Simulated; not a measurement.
# SnF4 (I4/mmm): topological invariants

Is SnF4 (I4/mmm) topological at this level? Invariants are computed plane by plane.

Method: DFT PBE with spin–orbit coupling, plane waves, PAW.

3 further runs of the same task are left out: 3 set aside as unsound or not needed.

## (1) The starting structure

Symmetry: I4/mmm, No. 139, tetragonal system. Conventional cell: a = 4.103 Å, b = 4.103 Å, c = 7.726 Å, α = 90.00°, β = 90.00°, γ = 90.00°. Sn (site symmetry 4/mmm) has 6 F at 1.90 to 2.05 Å as nearest neighbours. F (site symmetry mmm) has 2 Sn at 2.05 Å as nearest neighbours. F (site symmetry 4mm) is surrounded by 1 Sn at 1.90 Å.

As a file:

```xyz
5
Lattice="-2.0515 2.0515 3.8631 2.0515 -2.0515 3.8631 2.0515 2.0515 -3.8631" Properties=species:S:1:pos:R:3 pbc="T T T"
Sn    0.0000    0.0000    0.0000
F     0.0000    2.0515    0.0000
F     2.0515    0.0000    0.0000
F     0.0000    0.0000    1.9020
F     0.0000    0.0000    5.8242
```

Origin of the cell: volume kept, shape and atoms relaxed. At PBE, without spin–orbit coupling, an earlier run found 4.03 GPa for this cell of 13.007 Å³/atom (10×10×10 mesh), gap on the mesh 3.28 eV. The cell is compressed at this level.

## (2) Spin-orbit coupling: topological invariants

Contents of input.yaml:

```yaml
crystal:
  lattice:
    - [-2.0515340454, 2.0515340454, 3.8631037681]
    - [2.0515340454, -2.0515340454, 3.8631037681]
    - [2.0515340454, 2.0515340454, -3.8631037681]
  atoms:
    - { symbol: Sn, position: [0.0, 0.0, 0.0] }
    - { symbol: F, position: [0.5, 0.0, 0.5] }
    - { symbol: F, position: [0.0, 0.5, 0.5] }
    - { symbol: F, position: [0.2461709475, 0.2461709475, 0.0] }
    - { symbol: F, position: [0.7538290525, 0.7538290525, 0.0] }
basis:
  ecutwfc: 420
  ecutrho_ratio: 4
kpoints:
  mp_grid: { grid: [6, 6, 6] }
hamiltonian:
  xc: pbe
scf:
  occupations: { method: gaussian, width: 0.05 }
output:
  forces: true
  stress: true
  eigenvalues: true
  populations: true
  topological_invariants: true
magnetization:
  noncollinear: true
  spin_orbit: true
```

The run is started by

```sh
$ dft run input.yaml --threads 8 --pin off --max-ram 15360MiB --backend cpu --events-out ev --progress --plain --runs-dir out
```

The program printed, shortened:

```text
Warning: RAYON_NUM_THREADS=8 ignored (pool sized by the plan → 8); use --threads N
band count auto-derived: 64 (N_el = 42.0; filled up to band 42; 52 without output.topological_invariants, output.pair_interaction, output.eigenstates.de_dk, output.active_space.bands or, under a hybrid functional, output.transmission)
[...]
Pseudopotentials: kind: paw_fr
Pseudopotential: Sn, paw_fr, valence charge 14, recommended cutoff 420 eV (normal), Sn.paw#standard-fr
Pseudopotential: F, paw_fr, valence charge 7, recommended cutoff 420 eV (normal), F.paw#standard-fr
Functional definition: PBE
[...]
non-collinear run that drives no moment, with spin-orbit: no starting moment large enough to seed its density (crystal.atoms[].spin), no starting occupations that ask for one, no magnetisation constraint and no magnetic field, so the semilocal B_xc is pinned to zero
Crystal: 5 atoms, lattice volume = 65.036 Å³
Basis set: ecut = 420 eV, 1241 PW (Γ), exchange–correlation on 72×72×72 points (8 copies of the dense FFT grid, shifted against one another)
Bands: 64, of which v1, the nominal top of the filled ones, is band 42 counted from 1 (41 counted from 0)
Symmetry: 16 space group operations + 16 with time reversal
Magnetic group: BNS 139.532 (UNI 1192), of the structure as read, at distance tolerance 4.0e-5 Å
k-points: 30 of 216
Projection manifold: j_resolved (fully-relativistic pseudo-atomic orbitals)
[...]
  site 1: m = (+0.0000, +0.0000, +0.0000) μB, |m| = 0.0000 μB  (R = 0.85 Å)
  site 2: m = (+0.0000, +0.0000, +0.0000) μB, |m| = 0.0000 μB  (R = 0.85 Å)
  site 3: m = (+0.0000, +0.0000, +0.0000) μB, |m| = 0.0000 μB  (R = 0.78 Å)
  site 4: m = (+0.0000, +0.0000, +0.0000) μB, |m| = 0.0000 μB  (R = 0.78 Å)
Free energy (F): -9260.391782 eV
[...]
E sigma→0 (E₀):  -9260.391782 eV
Fermi energy:    4.291894 eV
[...]
--- Forces (eV/Å), atoms counted from 1 ---
  atom   1  Sn     0.00000000     0.00000000     0.00000000
  atom   2  F     -0.00000000     0.00000000     0.00000000
  atom   3  F      0.00000000     0.00000000     0.00000000
  atom   4  F      0.00000000     0.00000000    -0.00394693
  atom   5  F      0.00000000    -0.00000000     0.00394693
[...]
--- Stress (GPa, compression-positive) ---
        4.024247       0.000000       0.000000
        0.000000       4.024247      -0.000000
       -0.000000      -0.000000       3.958122
  P = ⅓ Tr σ = 4.0022 GPa (40.022 kbar)
--- Band table (eV; the first three rows and the last of 30) ---
[...]
--- Löwdin populations: 5 sites ---
  site symbol       q [e]
     0     Sn     11.9227
     1      F      7.4716
     2      F      7.4716
     3      F      7.4813
     4      F      7.4813
  spilling = 0.004085 (of n_electrons = 42.000000)
--- Topological invariants of the lowest 42 bands, as many as the electrons (of this functional, at the state reached) ---
  Z2 = 0;(000), z4 = 0
  bands 42 and 43 are separated throughout the zone, as estimated from the states at the SCF's k-points
  smallest direct gap kept (no minimum is searched for): 3.4430 eV, known to 7.8e-4 eV, at k = (0.0000, 0.0000, 0.0000) in reciprocal vectors
  plane       ν
  k1 = 0      0
  k1 = 1/2    0
  k2 = 0      0
  k2 = 1/2    0
  k3 = 0      0
  k3 = 1/2    0
```

It took 91 s on 8 threads of Arm Neoverse V1, shared host; peak memory 1 GiB.

Read off: volume 13.007 Å³/atom, pressure 4.00 GPa, gap on the mesh 3.28 eV.

Invariants of the lowest 42 bands, plane by plane:

| axis | plane | result | index |
| --- | --- | --- | --- |
| b1 | centre | z2 | 0 |
| b1 | face | z2 | 0 |
| b2 | centre | z2 | 0 |
| b2 | face | z2 | 0 |
| b3 | centre | z2 | 0 |
| b3 | face | z2 | 0 |

Odd-parity bands at the invariant momenta: (0.00, 0.00, 0.00) 20; (0.00, 0.00, 0.50) 12; (0.00, 0.50, 0.00) 16; (0.00, 0.50, 0.50) 16; (0.50, 0.00, 0.00) 16; (0.50, 0.00, 0.50) 16; (0.50, 0.50, 0.00) 12; (0.50, 0.50, 0.50) 20.

## (3) Volume × 1.05, atoms carried along

Edit input.yaml of step 2 so:

```diff
@@ -2,5 +2,5 @@
   lattice:
-    - [-2.0515340454, 2.0515340454, 3.8631037681]
-    - [2.0515340454, -2.0515340454, 3.8631037681]
-    - [2.0515340454, 2.0515340454, -3.8631037681]
+    - [-2.0851717296, 2.0851717296, 3.9264445959]
+    - [2.0851717296, -2.0851717296, 3.9264445959]
+    - [2.0851717296, 2.0851717296, -3.9264445959]
   atoms:
```

The run is started by

```sh
$ dft run input.yaml --threads 8 --pin off --max-ram 15360MiB --backend cpu --events-out ev --progress --plain --runs-dir out
```

The program printed, shortened:

```text
Warning: RAYON_NUM_THREADS=8 ignored (pool sized by the plan → 8); use --threads N
band count auto-derived: 64 (N_el = 42.0; filled up to band 42; 52 without output.topological_invariants, output.pair_interaction, output.eigenstates.de_dk, output.active_space.bands or, under a hybrid functional, output.transmission)
[...]
[... 4 set-up lines as earlier in the session ...]
[...]
non-collinear run that drives no moment, with spin-orbit: no starting moment large enough to seed its density (crystal.atoms[].spin), no starting occupations that ask for one, no magnetisation constraint and no magnetic field, so the semilocal B_xc is pinned to zero
Crystal: 5 atoms, lattice volume = 68.288 Å³
[...]
  atom   5  F     -0.00000000    -0.00000000     0.72584906
[...]
--- Stress (GPa, compression-positive) ---
       -0.950870       0.000000      -0.000000
        0.000000      -0.950870       0.000000
        0.000000       0.000000      -3.641080
  P = ⅓ Tr σ = -1.8476 GPa (-18.476 kbar)
--- Band table (eV; the first three rows and the last of 30) ---
[...]
--- Löwdin populations: 5 sites ---
  site symbol       q [e]
     0     Sn     11.9423
     1      F      7.4726
     2      F      7.4726
     3      F      7.4729
     4      F      7.4729
  spilling = 0.003967 (of n_electrons = 42.000000)
--- Topological invariants of the lowest 42 bands, as many as the electrons (of this functional, at the state reached) ---
  Z2 = 0;(000), z4 = 0
  bands 42 and 43 are separated throughout the zone, as estimated from the states at the SCF's k-points
  smallest direct gap kept (no minimum is searched for): 3.0251 eV, known to 8.0e-4 eV, at k = (0.0000, 0.0000, 0.0000) in reciprocal vectors
  plane       ν
  k1 = 0      0
  k1 = 1/2    0
  k2 = 0      0
  k2 = 1/2    0
  k3 = 0      0
  k3 = 1/2    0
```

Wall time 92 s (8 threads of Arm Neoverse V1, shared host); peak memory 1.1 GiB.

This gives: volume 13.658 Å³/atom, pressure -1.85 GPa, gap on the mesh 2.88 eV.

Invariants of the lowest 42 bands, plane by plane:

| axis | plane | result | index |
| --- | --- | --- | --- |
| b1 | centre | z2 | 0 |
| b1 | face | z2 | 0 |
| b2 | centre | z2 | 0 |
| b2 | face | z2 | 0 |
| b3 | centre | z2 | 0 |
| b3 | face | z2 | 0 |

Odd-parity bands at the invariant momenta: (0.00, 0.00, 0.00) 20; (0.00, 0.00, 0.50) 12; (0.00, 0.50, 0.00) 16; (0.00, 0.50, 0.50) 16; (0.50, 0.00, 0.00) 16; (0.50, 0.00, 0.50) 16; (0.50, 0.50, 0.00) 12; (0.50, 0.50, 0.50) 20.

## (4) Volume × 0.96, atoms carried along

Edit input.yaml of step 3 so:

```diff
@@ -2,5 +2,5 @@
   lattice:
-    - [-2.0851717296, 2.0851717296, 3.9264445959]
-    - [2.0851717296, -2.0851717296, 3.9264445959]
-    - [2.0851717296, 2.0851717296, -3.9264445959]
+    - [-2.0238072135, 2.0238072135, 3.8108932629]
+    - [2.0238072135, -2.0238072135, 3.8108932629]
+    - [2.0238072135, 2.0238072135, -3.8108932629]
   atoms:
```

The run is started by

```sh
$ dft run input.yaml --threads 8 --pin off --max-ram 15360MiB --backend cpu --events-out ev --progress --plain --runs-dir out
```

The program printed, shortened:

```text
Warning: RAYON_NUM_THREADS=8 ignored (pool sized by the plan → 8); use --threads N
band count auto-derived: 64 (N_el = 42.0; filled up to band 42; 52 without output.topological_invariants, output.pair_interaction, output.eigenstates.de_dk, output.active_space.bands or, under a hybrid functional, output.transmission)
[...]
[... 4 set-up lines as earlier in the session ...]
[...]
non-collinear run that drives no moment, with spin-orbit: no starting moment large enough to seed its density (crystal.atoms[].spin), no starting occupations that ask for one, no magnetisation constraint and no magnetic field, so the semilocal B_xc is pinned to zero
Crystal: 5 atoms, lattice volume = 62.435 Å³
[...]
  atom   5  F     -0.00000000     0.00000000    -0.69526614
[...]
--- Stress (GPa, compression-positive) ---
        9.152868       0.000000       0.000000
        0.000000       9.152868      -0.000000
        0.000000       0.000000      11.766395
  P = ⅓ Tr σ = 10.0240 GPa (100.240 kbar)
--- Band table (eV; the first three rows and the last of 30) ---
[...]
--- Löwdin populations: 5 sites ---
  site symbol       q [e]
     0     Sn     11.9073
     1      F      7.4706
     2      F      7.4706
     3      F      7.4877
     4      F      7.4877
  spilling = 0.004190 (of n_electrons = 42.000000)
--- Topological invariants of the lowest 42 bands, as many as the electrons (of this functional, at the state reached) ---
  Z2 = 0;(000), z4 = 0
  bands 42 and 43 are separated throughout the zone, as estimated from the states at the SCF's k-points
  smallest direct gap kept (no minimum is searched for): 3.8182 eV, known to 7.5e-4 eV, at k = (0.0000, 0.0000, 0.0000) in reciprocal vectors
  plane       ν
  k1 = 0      0
  k1 = 1/2    0
  k2 = 0      0
  k2 = 1/2    0
  k3 = 0      0
  k3 = 1/2    0
```

Wall time 89 s (8 threads of Arm Neoverse V1, shared host); peak memory 1 GiB.

Result: volume 12.487 Å³/atom, pressure 10.02 GPa, gap on the mesh 3.64 eV.

Invariants of the lowest 42 bands, plane by plane:

| axis | plane | result | index |
| --- | --- | --- | --- |
| b1 | centre | z2 | 0 |
| b1 | face | z2 | 0 |
| b2 | centre | z2 | 0 |
| b2 | face | z2 | 0 |
| b3 | centre | z2 | 0 |
| b3 | face | z2 | 0 |

Odd-parity bands at the invariant momenta: (0.00, 0.00, 0.00) 20; (0.00, 0.00, 0.50) 12; (0.00, 0.50, 0.00) 16; (0.00, 0.50, 0.50) 16; (0.50, 0.00, 0.00) 16; (0.50, 0.00, 0.50) 16; (0.50, 0.50, 0.00) 12; (0.50, 0.50, 0.50) 20.

## (5) Outcome

```
                 quantity    value
   invariants, volume × 1  (0;000)
invariants, volume × 0.96  (0;000)
invariants, volume × 1.05  (0;000)
```

The Z2 indices are (0;000): topologically trivial. The same holds at the other volumes. The band order is that of a semilocal functional. No dispersion term is included, so distances between weakly bound layers or units are the least certain numbers.
